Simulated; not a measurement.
## Calculated with an electronic-structure code: LuClO, settings compared

Run with:

```bash
dft run input.yaml --threads 1 --pin off --max-ram 2560MiB --backend cpu --events-out ev --progress --plain --runs-dir out
```

Input:

```yaml
crystal:
  lattice:
    - [3.628242, 0.0, 0.0]
    - [0.0, 3.628242, 0.0]
    - [0.0, 0.0, 8.051409]
  atoms:
    - { symbol: Lu, position: [0.75, 0.75, 0.36724] }
    - { symbol: Lu, position: [0.25, 0.25, 0.63276] }
    - { symbol: Cl, position: [0.25, 0.25, 0.1718] }
    - { symbol: Cl, position: [0.75, 0.75, 0.8282] }
    - { symbol: O, position: [0.75, 0.25, 0.5] }
    - { symbol: O, position: [0.25, 0.75, 0.5] }
  symmetry: { tolerance: 0.0003 }
kpoints:
  mp_grid: { grid: [5, 5, 3], shift: [0, 0, 0] }
magnetization:
  spin_polarized: false
scf:
  occupations: { method: fermi_dirac, width: 0.0171 }
hamiltonian:
  pseudopotentials: { kind: paw }
  xc: r2scan
basis:
  ecutwfc: 500
output:
  forces: true
  stress: true
  eigenvalues: true
```

Origin of the cell: a known structure type with other elements, at an estimated volume, so it need not be a known compound.

Output of this run (shortened):

```
SCF iter   1: F=—  HF=-32805.983668 eV  Δρ=9.33e-3  dr2=5.64e-2  dr2_τ=2.47e-1
SCF iter   2: F=—  HF=-32806.100609 eV  Δρ=6.44e-3  dr2=2.61e-2  dr2_τ=6.52e-3  defer=31
SCF iter   3: F=—  HF=-32806.079439 eV  Δρ=3.77e-3  dr2=7.62e-3  dr2_τ=7.31e-4  defer=19
SCF iter   4: F=—  HF=-32806.079668 eV  Δρ=6.41e-4  dr2=3.34e-4  dr2_τ=3.74e-5  defer=21
SCF iter   5: F=—  HF=-32806.079701 eV  Δρ=2.22e-4  dr2=6.74e-5  dr2_τ=3.67e-6  defer=9
SCF iter   6: F=—  HF=-32806.079698 eV  Δρ=1.51e-4  dr2=2.44e-5  dr2_τ=2.10e-6  defer=9
SCF iter   7: F=—  HF=-32806.079695 eV  Δρ=3.67e-5  dr2=1.72e-6  dr2_τ=5.70e-8  defer=9
SCF iter   8: F=—  HF=-32806.079695 eV  Δρ=1.26e-5  dr2=1.91e-7  dr2_τ=7.35e-9  defer=9
SCF iter   9: F=-32806.079695 eV  HF=-32806.079695 eV  Δρ=2.42e-6  dr2=4.92e-9  dr2_τ=5.89e-10
SCF 1 converged in 9 iterations: F = -32806.079695 eV  dr2 = 4.92e-9
SCF converged after 9 iterations
Free energy (F): -32806.079695 eV
Harris-Foulkes:  -32806.079695 eV  (|F-HF|=3.91e-9)
Internal energy: -32806.079695 eV  (E = F + TS)
E sigma→0 (E₀):  -32806.079695 eV
Fermi energy:    10.720499 eV
--- Per-component energies (eV) ---
  E_band       = -135.589140
  E_kinetic    = 1527.110476
  E_local      = -21176.566338  (includes V_loc(G=0)·N_el)
  E_nonlocal   = 1294.681712
  E_hartree    = 9287.926721
  E_xc         = -790.870204
  E_vxc        = -1074.061214  (∫ρ·V_xc dr)
  E_paw        = -16422.601956  (= ΣΔE_a)
  E_vpaw       = 657.887765  (= ΣTr[D̂ρ^β])
  E_aug_tail   = 0.002240  (compensation charges beyond the density's cutoff)
  E_vtau       = 59.500277  (kinetic-family band-sum trace: ∫τ·v_τ [+ j·A + Jᵃ·Aᵃ] dr)
  E_ewald      = -6526.780697
  E_core_change = 1.018351  (= ΣΔE_core)
  E_smearing   = -0.000000  (= −TS)
  Σ components = -32806.079695   (vs F -32806.079695, Δ=0.00e0)
--- Forces (eV/Å), atoms counted from 1 ---
  atom   1  Lu     0.000000     0.000000    -2.309232
  atom   2  Lu     0.000000     0.000000     2.309232
  atom   3  Cl     0.000000     0.000000     0.304202
  atom   4  Cl     0.000000     0.000000    -0.304202
  atom   5  O      0.000000     0.000000    -0.000000
  atom   6  O      0.000000     0.000000     0.000000
  max |Σ_I F_I| component: 0.00e0 eV/Å
--- Stress (GPa, compression-positive) ---
        8.880484       0.000000       0.000000
        0.000000       8.880484       0.000000
        0.000000       0.000000       5.084854
  P = ⅓ Tr σ = 7.6153 GPa (76.153 kbar)
```

The same input was run again with these changes:

1. `scf.occupations.method` fermi_dirac → methfessel_paxton; `scf.occupations.width` 0.0171 → 0.01; `basis.ecutwfc` 500 → "40.4 Ry"
2. `scf.occupations.method` fermi_dirac → methfessel_paxton; `scf.occupations.width` 0.0171 → 0.005
3. `scf.algorithm` default → direct_min; `scf.n_extra_bands` default → 4; `scf.mixing.preconditioner` default → kerker
4. `scf.convergence.dr2_threshold` default → 1.0e-20; `scf.max_iter` default → 80

```tsv
run	end	SCF iterations	P (GPa)	max force component (eV/Å)	moment (μB)	ΔE(σ→0) (meV/atom)
base	converged	9	7.62	2.309	–	0
1	converged	9	7.61	2.309	–	-1.02
2	converged	9	7.62	2.309	–	0.00
3	converged	8	7.62	2.309	–	0.00
4	converged	21	7.62	2.309	–	0.00
```

Energies are compared only where functional, datasets, charge and starting cell are the same.

Caveats of the base run: no spin-orbit coupling, though heavy elements are present.

Time of the base run: 5.6 s on 1 thread of Intel(R) Xeon(R) 6975P-C (Granite Rapids) (shared host), peak memory 0.61 GiB, from the program's own first density.
